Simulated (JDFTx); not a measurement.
The system is TiP.

```
Ti P
1.0
     0.00000    2.77530    2.77530
     2.77530    0.00000    2.77530
     2.77530    2.77530    0.00000
Ti P
1 1
Direct
  0.50000 0.50000 0.50000
  0.25000 0.25000 0.25000
```

The cell was built by a generator and needn't be a form met in nature.

| Item | Value |
| --- | --- |
| Program | JDFTx 1.7.0 (patched build) |
| Task | single point |
| Functional | PBE |
| Potentials or basis | PseudoDojo-SR-PBE-0.5-standard with smoothed tails |
| Cutoff | 1143 eV |
| Density cutoff | 9143 eV |
| k mesh | 8 × 8 × 8 |
| Occupations | fermi-dirac, width 0.05 eV |
| Spin | no spin polarisation |

On this cell: pressure 0.0 GPa; largest force zero by symmetry; band gap on the k mesh none (metal or under the smearing width).

The same run follows on a disturbed copy (atoms moved at random, drawn with an rms of 0.05 Å):

```xyz
2
Lattice="0.0000 2.7753 2.7753 2.7753 0.0000 2.7753 2.7753 2.7753 0.0000" Properties=species:S:1:pos:R:3 pbc="T T T"
Ti    2.7956    2.7787    2.8347
P     1.4165    1.4148    1.3623
```

Q: What does the disturbed cell give?

A: The energy (extrapolated to zero smearing) moves by +17.4 meV/atom; pressure 0.3 GPa; largest force 0.805 eV/Å; band gap on the k mesh none (metal or under the smearing width).

Forces in eV/Å, atoms in the order of the input:
```
Ti   0.029  0.203 -0.778
P   -0.029 -0.203  0.778
```

Stress tensor (GPa, compression positive):
```
 0.44 -3.67  0.99
-3.67  0.41  0.25
 0.99  0.25  0.01
```

Run times: of two timed runs behind this (PBE single point; inputs of 2 atoms), the shorter took 2.2 min of wall time and the longer 19 min, on one thread of Arm Neoverse V1. Launch command: `jdftx -c 1 -i TiP.in -o TiP.out`. The hosts were shared, so the times are rough.
